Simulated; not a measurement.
The calculation used an electronic-structure code, DFT PBE, scalar-relativistic, plane waves, PAW. Cutoff 420 eV, Γ-centred meshes of about 0.25 Å⁻¹ or finer for metals and 0.3 Å⁻¹ for insulators (2π included), Gaussian smearing. No spin polarisation.

This relaxed BeCd2O cell comes from a structure search over trial cells.

```yaml
crystal:
  lattice:
    - [2.80931, 0.00000, 0.00000]
    - [-1.40466, 2.43294, 0.00000]
    - [0.00000, 0.00000, 10.75573]
  atoms:
    - { symbol: Be, position: [0.00000, 0.00000, 0.00024] }
    - { symbol: Cd, position: [0.33333, 0.66667, 0.33536] }
    - { symbol: Cd, position: [0.66667, 0.33333, 0.62432] }
    - { symbol: O, position: [0.33333, 0.66667, 0.00007] }
```

Wave vectors count in units of this cell's reciprocal vectors.

Question: Is it a true minimum?

Answer: It is unstable on this q mesh. The phonons on a 3×3×1 q mesh of the computed 4-atom cell go imaginary, to 33i cm⁻¹ at q = (0.00, 0.33, 0.00). (Phonon run: 12×12×4 k mesh, Gaussian smearing of 0.10 eV.) A kick in a repeat of the cell lowered it by 19 meV/atom on a coarse mesh, into P1, which no converged run confirmed. The optical modes at Γ run from 20 to 768 cm⁻¹, and the highest mode on the mesh lies at 916 cm⁻¹. Around Be lie 3 O at 1.62 Å and 6 Be at 2.81 Å; Cd on its first site is surrounded by 6 Cd at 2.81 Å; Cd on its second site is surrounded by 6 Cd at 2.81 Å; O has 3 Be at 1.62 Å. The phonon run warned that its eigensolver hadn't fully converged.

Phonons of metals hang on the k mesh and the smearing.

Wall-clock times, where recorded: PBE cell relaxation (4 atoms), 2.2 min on one thread; PBE phonon run, 6.6 min on 3 threads. They ran on Intel Xeon at 2.7 GHz. Launch command of the longer: `dft run input.yaml --threads 3 --pin off --max-ram 7680MiB --backend cpu --events-out ev --progress --plain --runs-dir out`. This isn't a like-for-like benchmark. The hosts were shared, so the times are rough. The program was a development build.
